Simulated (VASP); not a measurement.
# KI: relaxed cell and band gap, by functional

KI, Fm-3m (no. 225), 2 atoms in the cell.

| Functional | Volume (Å³/atom) | Change from the starting volume (fraction) | Gap, path and mesh (eV) | Time (s) |
|---|---|---|---|---|
| MVS (libxc) | 43.77 | -0.007 | 5.39 | 274 |
| revM06-L (libxc) | 46.83 | 0.062 | 5.26 | 701 |
| M11-L (libxc) | 44.89 | 0.018 | 4.31 | 530 |
| HLE17 (libxc) | 44.83 | 0.017 | 5.42 | 352 |

## Input of the first row

INCAR.step1:
```
  ALGO = Normal
  EDIFF = 1E-5
  ENCUT = 600
  GGA = PE
  GGA_COMPAT = False
  ISIF = 2
  ISMEAR = 0
  KPAR = 2
  LASPH = True
  LCHARG = False
  LREAL = False
  LWAVE = True
  NELM = 150
  PREC = Accurate
  SIGMA = 0.02
```

INCAR.step2:
```
  ALGO = Normal
  EDIFF = 1E-7
  EDIFFG = -0.005
  ENCUT = 600
  GGA_COMPAT = False
  IBRION = 2
  ISIF = 3
  ISMEAR = 0
  ISTART = 1
  KPAR = 2
  LASPH = True
  LCHARG = False
  LIBXC1 = MGGA_X_MVS
  LIBXC2 = GGA_C_REGTPSS
  LMIXTAU = True
  LREAL = False
  LWAVE = False
  METAGGA = LIBXC
  NELM = 150
  NSW = 60
  PREC = Accurate
  SIGMA = 0.02
```

INCAR.step3, as INCAR.step2 but for:
```
- ISTART = 1
- NSW = 60
+ NSW = 40
```

INCAR.step4, as INCAR.step3 but for:
```
- EDIFFG = -0.005
- IBRION = 2
- ISIF = 3
- NSW = 40
+ ISIF = 2
+ NBANDS = 15
```

KPOINTS:
```
k-points
0
Gamma
  5 5 5
```

KPOINTS_OPT:
```
path GXWKGLUWLK,UX
8
line-mode
reciprocal
 0.0000000000  0.0000000000  0.0000000000  G
 0.5000000000  0.0000000000  0.5000000000  X

 0.5000000000  0.0000000000  0.5000000000  X
 0.5000000000  0.2500000000  0.7500000000  W

 0.5000000000  0.2500000000  0.7500000000  W
 0.3750000000  0.3750000000  0.7500000000  K

 0.3750000000  0.3750000000  0.7500000000  K
 0.0000000000  0.0000000000  0.0000000000  G

 0.0000000000  0.0000000000  0.0000000000  G
 0.5000000000  0.5000000000  0.5000000000  L

 0.5000000000  0.5000000000  0.5000000000  L
 0.6250000000  0.2500000000  0.6250000000  U

 0.6250000000  0.2500000000  0.6250000000  U
 0.5000000000  0.2500000000  0.7500000000  W

 0.5000000000  0.2500000000  0.7500000000  W
 0.5000000000  0.5000000000  0.5000000000  L

 0.5000000000  0.5000000000  0.5000000000  L
 0.3750000000  0.3750000000  0.7500000000  K

 0.6250000000  0.2500000000  0.6250000000  U
 0.5000000000  0.0000000000  0.5000000000  X
```

POSCAR.step1:
```
KI
1.0
    0.0000000000      3.5327750000      3.5327750000
    3.5327750000      0.0000000000      3.5327750000
    3.5327750000      3.5327750000      0.0000000000
I K
1 1
Direct
    0.5000000000      0.5000000000      0.5000000000
    0.0000000000      0.0000000000      0.0000000000
```

Commands (each step's output is kept before the next begins):
```
cat potpaw_PBE.64/I/POTCAR potpaw_PBE.64/K_sv/POTCAR > POTCAR
cp INCAR.step1 INCAR
cp POSCAR.step1 POSCAR
mpirun -np 2 vasp_std > vasp.out
cp INCAR.step2 INCAR
mpirun -np 2 vasp_std > vasp.out
cp CONTCAR POSCAR
rm WAVECAR CHG
cp INCAR.step3 INCAR
mpirun -np 2 vasp_std > vasp.out
cp CONTCAR POSCAR
rm WAVECAR CHG
cp INCAR.step4 INCAR
mpirun -np 2 vasp_std > vasp.out
```

Changes of the last row against the first:
```
(steps 2 and 3 and 4)
- LIBXC1 = MGGA_X_MVS
- LIBXC2 = GGA_C_REGTPSS
+ LIBXC1 = MGGA_XC_HLE17
```

VASP 6.6.1 took 274 s on 2 cores (Intel Xeon Platinum 8559C (Emerald Rapids)), a shared host.
